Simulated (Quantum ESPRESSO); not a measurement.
# AlCl (Fm-3m) in Quantum ESPRESSO: convergence with wavefunction cutoff

Aim: find how far wavefunction cutoff must go before the results for AlCl settle, at PBE. This setting moves, with any that are tied to it; all else stays.

Everything below comes from runs of Quantum ESPRESSO 7.5. Logs are shortened: lines on timing, memory, paths and dates and some standing lists are left out, and cuts for length are marked.

### 1 The crystal as given

The structure is cubic, space group Fm-3m (No. 225). The conventional cell has a = 5.697 Å, b = 5.697 Å, c = 5.697 Å, α = 90.00°, β = 90.00°, γ = 90.00°. Al (site symmetry m-3m) has 6 Cl at 2.85 Å as nearest neighbours. Cl (site symmetry m-3m) has 6 Al at 2.85 Å as nearest neighbours.

The cell was built by a generator and needn't be a form met in nature.

### 2 With wavefunction cutoff 23 Ry

File pw.in:

```
&CONTROL
  calculation = 'scf'
  prefix = 'pwscf'
  outdir = './tmp'
  pseudo_dir = './pseudo'
  tprnfor = .true.
  tstress = .true.
  disk_io = 'nowf'
/
&SYSTEM
  ibrav = 0
  nat = 2
  ntyp = 2
  ecutwfc = 23
  nbnd = 10
  occupations = 'smearing'
  smearing = 'mv'
  degauss = 0.00999582
/
&ELECTRONS
  conv_thr = 4d-10
  electron_maxstep = 120
  mixing_beta = 0.5
/
ATOMIC_SPECIES
Al    26.9815 Al.upf
Cl    35.4500 Cl.upf
CELL_PARAMETERS angstrom
   0.0000000000    2.8486347600    2.8486347600
   2.8486347600    0.0000000000    2.8486347600
   2.8486347600    2.8486347600    0.0000000000
ATOMIC_POSITIONS crystal
Al     0.5000000000    0.5000000000    0.5000000000
Cl     0.0000000000    0.0000000000    0.0000000000
K_POINTS automatic
8 8 8 0 0 0
```

Potentials or basis: PseudoDojo 0.4 SR PBE stringent.

The run is started by

```sh
$ OMP_NUM_THREADS=1 pw.x -in pw.in > pw.out
```

Run time: 2.4 s. Hardware: 1 thread of Arm Neoverse V2, shared host; peak memory 0.05 GiB.

What came out:

```yaml
Free_energy: -508.8732 eV
Pressure: -1.0 GPa
Band_gap_on_the_k_mesh: 0.45 eV, direct
```

### 3 With wavefunction cutoff 29 Ry

Edit pw.in of step 2 so:

```diff
@@ -13,3 +13,3 @@
   ntyp = 2
-  ecutwfc = 23
+  ecutwfc = 29
   nbnd = 10
```

Potentials or basis: PseudoDojo 0.4 SR PBE stringent.

The run is started by

```sh
$ OMP_NUM_THREADS=1 pw.x -in pw.in > pw.out
```

Run time: 4.1 s. Hardware: 1 thread of Arm Neoverse V2, shared host; peak memory 0.05 GiB.

What came out:

- Free energy: -509.3852 eV
- Pressure: 2.5 GPa
- Band gap on the k mesh: 0.52 eV, direct

### 4 With wavefunction cutoff 35 Ry

Edit pw.in of step 3 so:

```diff
@@ -13,3 +13,3 @@
   ntyp = 2
-  ecutwfc = 29
+  ecutwfc = 35
   nbnd = 10
```

The run is started by

```sh
$ OMP_NUM_THREADS=1 pw.x -in pw.in > pw.out
```

It took 5.2 s on 1 thread of Arm Neoverse V2, shared host; peak memory 0.05 GiB.

What came out:

```
Free energy            : -509.5608 eV
Pressure               : 4.3 GPa
Band gap on the k mesh : 0.53 eV, direct
```

### 5 With wavefunction cutoff 41 Ry

Edit pw.in of step 4 so:

```diff
@@ -13,3 +13,3 @@
   ntyp = 2
-  ecutwfc = 35
+  ecutwfc = 41
   nbnd = 10
```

The run is started by

```sh
$ OMP_NUM_THREADS=1 pw.x -in pw.in > pw.out
```

Wall time 4.3 s (1 thread of Arm Neoverse V2, shared host); peak memory 0.05 GiB.

Results:

```yaml
Free_energy: -509.6188 eV
Pressure: 5.2 GPa
Band_gap_on_the_k_mesh: 0.53 eV, direct
```

### 6 With wavefunction cutoff 46 Ry

Edit pw.in of step 5 so:

```diff
@@ -13,3 +13,3 @@
   ntyp = 2
-  ecutwfc = 41
+  ecutwfc = 46
   nbnd = 10
```

Potentials or basis: PseudoDojo 0.4 SR PBE stringent.

The run is started by

```sh
$ OMP_NUM_THREADS=1 pw.x -in pw.in > pw.out
```

Run time: 7.8 s. Hardware: 1 thread of Arm Neoverse V2, shared host; peak memory 0.05 GiB.

The run converged. Its results:

```
Free energy            : -509.6342 eV
Pressure               : 5.5 GPa
Band gap on the k mesh : 0.53 eV, direct
```

### 7 With wavefunction cutoff 52 Ry

Edit pw.in of step 6 so:

```diff
@@ -13,3 +13,3 @@
   ntyp = 2
-  ecutwfc = 46
+  ecutwfc = 52
   nbnd = 10
```

The run is started by

```sh
$ OMP_NUM_THREADS=1 pw.x -in pw.in > pw.out
```

Run time: 8.3 s. Hardware: 1 thread of Arm Neoverse V2, shared host; peak memory 0.05 GiB.

Results (log left out):

| Quantity | Value |
| --- | --- |
| Free energy | -509.6403 eV |
| Pressure | 5.6 GPa |
| Band gap on the k mesh | 0.53 eV, direct |

### 8 With wavefunction cutoff 58 Ry

Edit pw.in of step 7 so:

```diff
@@ -13,3 +13,3 @@
   ntyp = 2
-  ecutwfc = 52
+  ecutwfc = 58
   nbnd = 10
```

The run is started by

```sh
$ OMP_NUM_THREADS=1 pw.x -in pw.in > pw.out
```

Wall time 11 s (1 thread of Arm Neoverse V2, shared host); peak memory 0.05 GiB.

Results (log left out):

```yaml
Free_energy: -509.6418 eV
Pressure: 5.6 GPa
Band_gap_on_the_k_mesh: 0.53 eV, direct
```

### 9 With wavefunction cutoff 70 Ry

Edit pw.in of step 8 so:

```diff
@@ -13,3 +13,3 @@
   ntyp = 2
-  ecutwfc = 58
+  ecutwfc = 70
   nbnd = 10
```

Potentials or basis: PseudoDojo 0.4 SR PBE stringent.

The run is started by

```sh
$ OMP_NUM_THREADS=1 pw.x -in pw.in > pw.out
```

Wall time 16 s (1 thread of Arm Neoverse V2, shared host); peak memory 0.06 GiB.

Results (log left out):

```
Free energy            : -509.6422 eV
Pressure               : 5.6 GPa
Band gap on the k mesh : 0.53 eV, direct
```

### 10 With wavefunction cutoff 87 Ry

Edit pw.in of step 9 so:

```diff
@@ -13,3 +13,3 @@
   ntyp = 2
-  ecutwfc = 70
+  ecutwfc = 87
   nbnd = 10
```

Potentials or basis: PseudoDojo 0.4 SR PBE stringent.

The run is started by

```sh
$ OMP_NUM_THREADS=1 pw.x -in pw.in > pw.out
```

pw.out:

```text
This program is part of the open-source Quantum ESPRESSO suite
     for quantum simulation of materials; please cite
[... 9 lines left out ...]
     --------------------
     sticks:   dense  smooth     PW     G-vecs:    dense   smooth      PW
     Sum        1393    1393    409                34327    34327    5329

     Using Slab Decomposition

     bravais-lattice index     =            0
     lattice parameter (alat)  =       7.6129  a.u.
     unit-cell volume          =     311.9873 (a.u.)^3
     number of atoms/cell      =            2
     number of atomic types    =            2
     number of electrons       =        10.00
     number of Kohn-Sham states=           10
     kinetic-energy cutoff     =      87.0000  Ry
     charge density cutoff     =     348.0000  Ry
     scf convergence threshold =      4.0E-10
     mixing beta               =       0.5000
     number of iterations used =            8  plain     mixing
     Exchange-correlation= PBE
                           (   1   4   3   4   0   0   0)

     celldm(1)=   7.612909  celldm(2)=   0.000000  celldm(3)=   0.000000
     celldm(4)=   0.000000  celldm(5)=   0.000000  celldm(6)=   0.000000

     crystal axes: (cart. coord. in units of alat)
               a(1) = (   0.000000   0.707107   0.707107 )
               a(2) = (   0.707107   0.000000   0.707107 )
               a(3) = (   0.707107   0.707107   0.000000 )

     reciprocal axes: (cart. coord. in units 2 pi/alat)
               b(1) = ( -0.707107  0.707107  0.707107 )
               b(2) = (  0.707107 -0.707107  0.707107 )
               b(3) = (  0.707107  0.707107 -0.707107 )

     PseudoPot. # 1 for Al read from file:
     Al.upf
     Pseudo is Norm-conserving + core correction, Zval =  3.0
     Generated using ONCVPSP code by D. R. Hamann
     Using radial grid of 1876 points,  6 beta functions with:
                l(1) =   0
                l(2) =   0
                l(3) =   1
                l(4) =   1
                l(5) =   2
                l(6) =   2

     PseudoPot. # 2 for Cl read from file:
[... 65 lines left out ...]
     Davidson diagonalization with overlap
     ethr =  1.00E-02,  avg # of iterations =  6.9

     Threshold (ethr) on eigenvalues was too large:
     Diagonalizing with lowered threshold

     Davidson diagonalization with overlap
     ethr =  2.15E-04,  avg # of iterations =  5.3

     WARNING: integrated charge=    10.00040381, expected=    10.00000000
[... 10 lines left out ...]
     total energy              =     -37.45770124 Ry
     estimated scf accuracy    <       0.00176004 Ry

     iteration #  3     ecut=    87.00 Ry     beta= 0.50
     Davidson diagonalization with overlap
     c_bands:  1 eigenvalues not converged
     ethr =  1.76E-05,  avg # of iterations =  5.0

     WARNING: integrated charge=    10.00018944, expected=    10.00000000

     total energy              =     -37.45802556 Ry
     estimated scf accuracy    <       0.00030956 Ry
[... 37 lines left out ...]
     iteration #  8     ecut=    87.00 Ry     beta= 0.50
     Davidson diagonalization with overlap
     ethr =  1.52E-10,  avg # of iterations =  2.2

     End of self-consistent calculation

          k = 0.0000 0.0000 0.0000 (  4279 PWs)   bands (ev):

   -11.6200   0.9552   0.9552   0.9552   1.6395  10.9873  10.9873  11.1117
    11.1117  11.1117
[... 93 lines left out ...]
   -11.1265  -0.9103  -0.8811   0.3447   3.6349   8.0743   9.3879   9.4227
    11.0515  15.5966

          k =-0.7071 0.0000 0.0000 (  4264 PWs)   bands (ev):

   -11.1238  -1.1927   0.1286   0.1286   2.3276   8.2016   9.7289  10.7743
    10.7743  14.5395

          k = 0.3536 0.1768 0.0000 (  4271 PWs)   bands (ev):
[... 26 lines left out ...]
   -11.1500  -1.2716  -0.4725   0.2949   4.4369   7.3760   8.9526   9.0316
    13.0407  13.0995

          k =-0.7071 0.1768-0.0000 (  4270 PWs)   bands (ev):

   -11.1195  -1.0347  -0.2560  -0.1120   3.1655   8.5043   9.3146   9.5386
    11.3342  15.1836

          k =-0.7071 0.3536 0.0000 (  4284 PWs)   bands (ev):

   -11.1152  -0.6128  -0.6128  -0.5265   4.0898   8.0083   9.0693   9.0693
    13.0647  13.0647

     the Fermi energy is     6.0266 ev

     WARNING: integrated charge=    10.00026572, expected=    10.00000000

!    total energy              =     -37.45802274 Ry
     estimated scf accuracy    <          5.5E-11 Ry
     smearing contrib. (-TS)   =       0.00000224 Ry
     internal energy E=F+TS    =     -37.45802498 Ry

     The total energy is F=E-TS. E is the sum of the following terms:
     one-electron contribution =      -3.75886782 Ry
     hartree contribution      =       6.23831513 Ry
     xc contribution           =     -10.98682184 Ry
     ewald contribution        =     -28.95065045 Ry

     convergence has been achieved in   8 iterations

     Forces acting on atoms (cartesian axes, Ry/au):

     atom    1 type  1   force =     0.00000000    0.00000000   -0.00000000
     atom    2 type  2   force =     0.00000000    0.00000000    0.00000000

     Total force =     0.000000     Total SCF correction =     0.000000

     Computing stress (Cartesian axis) and pressure

          total   stress  (Ry/bohr**3)                   (kbar)     P=       56.39
   0.00038330  -0.00000000  -0.00000000           56.39       -0.00       -0.00
  -0.00000000   0.00038330  -0.00000000           -0.00       56.39       -0.00
  -0.00000000  -0.00000000   0.00038330           -0.00       -0.00       56.39

=------------------------------------------------------------------------------=
   JOB DONE.
=------------------------------------------------------------------------------=
```

Run time: 18 s. Hardware: 1 thread of Arm Neoverse V2, shared host; peak memory 0.08 GiB.

What came out:

```yaml
Free_energy: -509.6424 eV
Pressure: 5.6 GPa
Band_gap_on_the_k_mesh: 0.53 eV, direct
```

### 11 Summary

```csv
wavefunction cutoff,"energy less the tightest run, at zero smearing (meV/atom)",pressure (GPa),gap on the mesh (eV),SCF cycles,CPU time (s),peak memory (GiB)
23 Ry,384.57,-0.99,0.453,8,2.4,0.05
29 Ry,128.60,2.50,0.518,8,4.1,0.05
35 Ry,40.76,4.34,0.529,9,5.2,0.05
41 Ry,11.79,5.18,0.530,8,4.3,0.05
46 Ry,4.07,5.45,0.529,8,7.8,0.05
52 Ry,1.04,5.58,0.529,8,8.3,0.05
58 Ry,0.28,5.62,0.529,9,11,0.05
70 Ry,0.06,5.64,0.529,8,16,0.06
87 Ry,0.00,5.64,0.529,8,18,0.08
```

Against the tightest run, the energy stays within 1 meV/atom from 58 Ry on; the pressure stays within 0.1 GPa from 52 Ry on; the gap on the mesh stays within 0.01 eV from 35 Ry on. The tightest run that finished is the yardstick and may itself not be fully converged.

Caveats: this smearing can shift energies of a crystal with a gap.
